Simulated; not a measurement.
**GdTe (rocksalt structure)**

Level of theory: DFT, PBE+U (U_eff = 6 eV on Gd 4f), scalar-relativistic, collinear spin; plane waves to 420 eV with PAW datasets, 8×8×4 k-mesh, Gaussian smearing of 0.05 eV; PAW files: the program's generated set soft_2.

```cif
data_structure
_symmetry_space_group_name_H-M 'P 1'
_symmetry_Int_Tables_number 1
_cell_length_a 4.4110
_cell_length_b 4.4110
_cell_length_c 8.8219
_cell_angle_alpha 60.000
_cell_angle_beta 60.000
_cell_angle_gamma 60.000
_cell_volume 121.37
loop_
_atom_site_label
_atom_site_type_symbol
_atom_site_fract_x
_atom_site_fract_y
_atom_site_fract_z
_atom_site_occupancy
Gd1 Gd 0.50000 0.50000 0.25000 1
Te1 Te 0.00000 0.00000 0.00000 1
Gd2 Gd 0.50000 0.50000 0.75000 1
Te2 Te 0.00000 0.00000 0.50000 1
```

The cell was built from a prototype; rock salt is the usual structure of such lanthanide and actinide compounds.

Magnetic state: antiferromagnetic, site spin moments Gd 7.22, -7.22 μB.

The cell above was scaled in volume, and shape and atoms were relaxed at each volume within its symmetry. Energies are counted from the cell above.

The cell is relaxed to zero pressure at this level.

```json
{"V (Å³/atom)": "28.67", "ΔE (meV/atom)": "18.9", "P (GPa)": "3.8", "largest moment (μB)": "7.19"}
{"V (Å³/atom)": "29.13", "ΔE (meV/atom)": "9.7", "P (GPa)": "2.7", "largest moment (μB)": "7.20"}
{"V (Å³/atom)": "29.74", "ΔE (meV/atom)": "2.3", "P (GPa)": "1.3", "largest moment (μB)": "7.21"}
{"V (Å³/atom)": "30.34", "ΔE (meV/atom)": "0.0", "P (GPa)": "0.0", "largest moment (μB)": "7.22"}
{"V (Å³/atom)": "30.95", "ΔE (meV/atom)": "2.2", "P (GPa)": "-1.1", "largest moment (μB)": "7.23"}
{"V (Å³/atom)": "31.56", "ΔE (meV/atom)": "8.4", "P (GPa)": "-2.1", "largest moment (μB)": "7.24"}
{"V (Å³/atom)": "32.47", "ΔE (meV/atom)": "24.4", "P (GPa)": "-3.5", "largest moment (μB)": "7.25"}
{"V (Å³/atom)": "33.38", "ΔE (meV/atom)": "?", "P (GPa)": "?", "largest moment (μB)": "?"}
```

**Question.** Fill in the withheld row.

**Answer.** ΔE (meV/atom): 47.3, P (GPa): -4.6, largest moment (μB): 7.27.

**Question.** What do the points give for the equilibrium volume, the bulk modulus and its pressure derivative (third-order Birch–Murnaghan)?

**Answer.** V0 = 30.34 Å³/atom, B0 = 59 GPa, B0′ = 4.4.

B0·V0 = 59.5 GPa × 30.34 Å³ = 11.26 eV/atom sets the scale: near the minimum ΔE ≈ ½ B0 V0 x², with x = V/V0 − 1, and a pressure of 0.6 GPa squeezes the volume by about 1 %. At the ends of the curve: x = −5.5 % predicts 17.1 meV/atom and the run gives 18.9; x = +10.0 % predicts 56.3 meV/atom and the run gives 47.3. The curve is steeper than the parabola on the compressed side and flatter on the expanded side: the bulk modulus rises with pressure.

Spin–orbit coupling, which matters for such heavy elements, is left out. The run wasn't fully tested for a lower electronic state. Site moments are of spin, integrated over atomic spheres.

Timing: 8 of the runs behind this (inputs of 4 atoms) took 28 to 96 s of wall time each (median 32 s), on 2 threads of Arm Neoverse V1. Launch command: `dft run input.yaml --threads 2 --pin off --max-ram 2662MiB --backend cpu --events-out ev --progress --plain --runs-dir out`. The hosts were shared, and the program was a development build.
